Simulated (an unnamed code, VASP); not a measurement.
**CsH in VASP and in the unnamed code**

```
Cs H
1.0
     0.00000    3.49517    3.49517
     3.43890    0.00000    3.49517
     3.43890    3.49517    0.00000
Cs H
1 1
Direct
  0.00000 0.00000 0.00000
  0.25000 0.25000 0.25000
```

Change from the starting cell: uniaxial_x strain -1.6%.

Alike in both runs: task single point; functional HSE06; k mesh 4 × 4 × 4; no spin polarisation.

```csv
,VASP,unnamed code
version,VASP 6.6.1,unnamed code
potentials or method,"VASP PAW PBE potentials, release 64 (Cs_sv, H)","plane waves, PAW"
plane-wave cutoff (eV),520,420
occupations,"gaussian, width 0.01 eV",fixed
valence electrons in the cell,10,10
```

|  | VASP | unnamed code | unnamed code less VASP |
| --- | --- | --- | --- |
| gap on the k mesh at the Fermi level (eV) | 3.76 | 3.76 | +0.001 |
| pressure (GPa) | 0.1 | 0.1 | +0.02 |

The unnamed code warned: «stress_exchange_threshold_loose».

Caveats: the PAW data sets were made with another functional, which shifts forces and pressure a little (VASP); spin-orbit coupling is left out, which moves the levels of the heavy elements. A k mesh can miss the band edges.

Time and hardware:

|  | VASP | unnamed code |
| --- | --- | --- |
| wall time | not given | 42 s |
| run on | 1 core | 4 threads |
| processor | AMD EPYC 7R43 (Zen 3) | Arm Neoverse N1 |
| launch command | `mpirun -np 1 vasp_std > vasp.out` | `dft run input.yaml --threads 4 --pin off --max-ram 3686MiB --backend cpu --events-out ev --progress --plain --runs-dir out` |

Each run was timed once on a shared host, so it is rough. A run may also have computed things that aren't shown. The unnamed code was a development build. These times show the scale of the cost.
